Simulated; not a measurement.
Runs of the program on TiSe. It takes space group Pm-3m (No. 221, cubic). The conventional cell has a = 3.403 Å, b = 3.403 Å, c = 3.403 Å, α = 90.00°, β = 90.00°, γ = 90.00°. Around Ti (site symmetry m-3m) lie 8 Se at 2.95 Å. Se (site symmetry m-3m) is surrounded by 8 Ti at 2.95 Å. The cell comes from a database or a generator and needn't be the stable form of this composition.

```csv
task,level,potentials or basis,spin,U,fixed moment (μB),k mesh,cutoff (eV),smearing,basis error allowed,mesh quality,gap on the mesh (eV),pressure (GPa),moment (μB)
single point,PBE,"all-electron LAPW, scalar-relativistic",off,-,-,5 × 5 × 5,181,fermi-dirac 0.03 eV,0.002 eV/atom,coarse,none,-14.2,-
single point,PBE+U,"all-electron LAPW, scalar-relativistic","collinear, ferromagnetic start",Ti d U = 3 eV,2.0,6 × 6 × 6,197,gaussian 0.05 eV,0.001 eV/atom,not flagged,-,(b),-
single point,PBEsol+U,"all-electron LAPW, scalar-relativistic","collinear, ferromagnetic start",Ti d U = 8 eV,-,6 × 6 × 6,197,gaussian 0.05 eV,0.001 eV/atom,not flagged,0.47,7.2,2.00
density of states,PBE,all-electron PAW datasets made for the crystal,off,-,-,8 × 8 × 8,220,fermi-dirac 0.05 eV,-,not flagged,none,-14.2,-
electric field gradients,PBE,all-electron PAW datasets made for the crystal,off,-,-,8 × 8 × 8,220,fermi-dirac 0.05 eV,-,not flagged,none,-14.2,-
single point,PBEsol+U,"all-electron LAPW, scalar-relativistic","collinear, random start",Ti d U = 4 eV,-,6 × 6 × 6,197,gaussian 0.05 eV,0.001 eV/atom,not flagged,0.26,(a),2.00
single point,PBE,"all-electron LAPW, scalar-relativistic","collinear, ferromagnetic start",-,2.0,6 × 6 × 6,197,gaussian 0.05 eV,0.001 eV/atom,coarse,-,-8.5,-
```

Alike in all rows: cell as given.

Problem. Fill in the values left out.

Solution. (a) 0.1; (b) 2.1.

Caveats: some runs use coarse meshes; U is the effective U less J, on atomic orbitals that reach past the spheres (some runs); the k mesh is thin for a metal, which can move the energy by tens of meV per atom (some runs); the total moment is fixed, so each spin has its own Fermi level (some runs); the program warned that the printed levels may be off, so bands, gaps and densities of states are rough (some runs); the density of states is complete only up to the lowest level of the last band computed (some runs).

A k mesh can miss the band edges, and the runs leave out spin-orbit coupling on Se.

A gap of «none» marks a metal or a gap under the smearing width.

The runs don't all hold the same shells in valence.

Time and hardware: 7 timed runs behind this (inputs of 2 atoms) took 2.8 s to 2.2 min of wall time each (median 18 s), on one thread of Arm Neoverse N1 or Arm Neoverse V1. Of these: PBE single point (2 runs), 2.8 to 18 s each; PBEsol+U single point (2 runs), 68 to 74 s each; PBE+U single point, 2.2 min. Launch command: `dft run input.yaml --threads 1 --pin off --max-ram 3072MiB --backend cpu --events-out ev --progress --plain --runs-dir out`. This isn't a like-for-like benchmark. The hosts were shared, so the times are rough. The program was a development build.
